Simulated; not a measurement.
# Structure search: one Sn₄Ge₃Te candidate

Theory: DFT PBE, scalar-relativistic, plane waves, PAW. Cutoff 420 eV, Gaussian smearing, Γ-centred meshes. Cell and atoms relax first on a coarse mesh, the cell is then made exact in the group found at 0.06 to 0.08 Å, and last on a converged mesh; the steps can't lower the symmetry of their start. No spin polarisation.

The cell of Sn₄Ge₃Te is invented: species swapped into a database cell of BaSr3O4 (Pm-3m, No. 221), with Te on the Ba sites, Ge on the Sr sites and Sn on the O sites. The dimensions are guesses.

```cif
data_structure
_symmetry_space_group_name_H-M 'Pm-3m'
_symmetry_Int_Tables_number 221
_cell_length_a 5.7316
_cell_length_b 5.7316
_cell_length_c 5.7316
_cell_angle_alpha 90.000
_cell_angle_beta 90.000
_cell_angle_gamma 90.000
_cell_volume 188.29
loop_
_atom_site_label
_atom_site_type_symbol
_atom_site_symmetry_multiplicity
_atom_site_Wyckoff_symbol
_atom_site_fract_x
_atom_site_fract_y
_atom_site_fract_z
_atom_site_occupancy
Sn1 Sn 3 c 0.00000 0.50000 0.50000 1
Sn2 Sn 1 a 0.00000 0.00000 0.00000 1
Ge1 Ge 3 d 0.50000 0.00000 0.00000 1
Te1 Te 1 b 0.50000 0.50000 0.50000 1
```

The zero of energy is the elements' standard structures at the same level; no fitted shifts are applied. The references include grey tin.

Problem. Which structure results?

Solution. The symmetry stays Pm-3m (No. 221). The volume per atom grows by 12.6 %, from 23.5 to 26.5 Å³. The shortest distance goes from 2.87 Å (Sn–Ge and Sn–Te) to 2.98 Å (Sn–Ge and Sn–Te). Conventional cell: a = 5.963 Å. Sn on a site of symmetry 4/mmm is surrounded by 2 Te at 2.98 Å and 4 Ge at 2.98 Å; around Sn on a site of symmetry m-3m lie 6 Ge at 2.98 Å; around Ge lie 6 Sn at 2.98 Å; Te has 6 Sn at 2.98 Å.

Space group Pm-3m (No. 221). a = 5.963 Å, b = 5.963 Å, c = 5.963 Å, α = 90.00°, β = 90.00°, γ = 90.00°
```
atom  site  symmetry       x       y       z
  Sn    3c    4/mm.m  0.0000  0.5000  0.5000
  Sn    1a      m-3m  0.0000  0.0000  0.0000
  Ge    3d    4/mm.m  0.5000  0.0000  0.0000
  Te    1b      m-3m  0.5000  0.5000  0.5000
```

Problem. How does it come out in energy, and is it a metal?

Solution. The energy over the elements is +0.13 eV/atom and the gap on the 6×6×6 mesh of the 8-atom cell is 0 eV (a metal).

It can't be a ground state, since the elements alone are lower.

The last run used Gaussian smearing of 0.10 eV. Spin–orbit coupling, which can matter for Te, is left out. The reference form of Te is held partly by dispersion forces, which this level lacks. A structure relaxed within its symmetry needn't be a true minimum. Another cell of the same search, in Cmmm, lies 34 meV/atom lower, so this cell isn't the stable form at this level.

Run times: 3 of the runs behind this (PBE cell relaxation; inputs of 8 atoms) took 17 s to 4.5 min of wall time each, on one thread of Intel Xeon 6975P-C (Granite Rapids). Launch command: `dft run input.yaml --threads 1 --pin off --max-ram 2560MiB --backend cpu --events-out ev --progress --plain --runs-dir out`. The hosts were shared with other jobs. The program was a development build.
